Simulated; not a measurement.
A single layer of Nb2S2N after relaxation (a trial structure of the M2XT2 fcc type):

```
Nb N S
1.0
     3.27315    0.00000    0.00000
    -1.63658    2.83463    0.00000
     0.00000    0.00000   36.11224
Nb N S
2 1 2
Direct
  0.33333 0.66667 0.50234
  0.66667 0.33333 0.43917
  0.00000 0.00000 0.47075
  0.66667 0.33333 0.54686
  0.33333 0.66667 0.39465
```

Method: DFT PBE+D3(BJ), scalar-relativistic, plane waves, PAW. Cutoff 420 eV; k points 12×12×1 on the computed 5-atom cell (Γ-centred); Gaussian smearing, width 0.10 eV; no spin polarisation. The sheet is isolated along c (Coulomb cut-off).

| Property | Result |
| --- | --- |
| Band gap on the sampled k points | none (metal) |
| Work function | 5.40 eV |
| Bader charges (e) | Nb1 1.69, Nb2 1.69, N3 -1.72, S4 -0.83, S5 -0.83 |

Spin polarisation was left out, and a magnetic state may lie lower.

Timing: the PBE+D3(BJ) single point behind this (5 atoms in its input) took 86 s (wall time) on one thread (processor not recorded). The program was a development build.
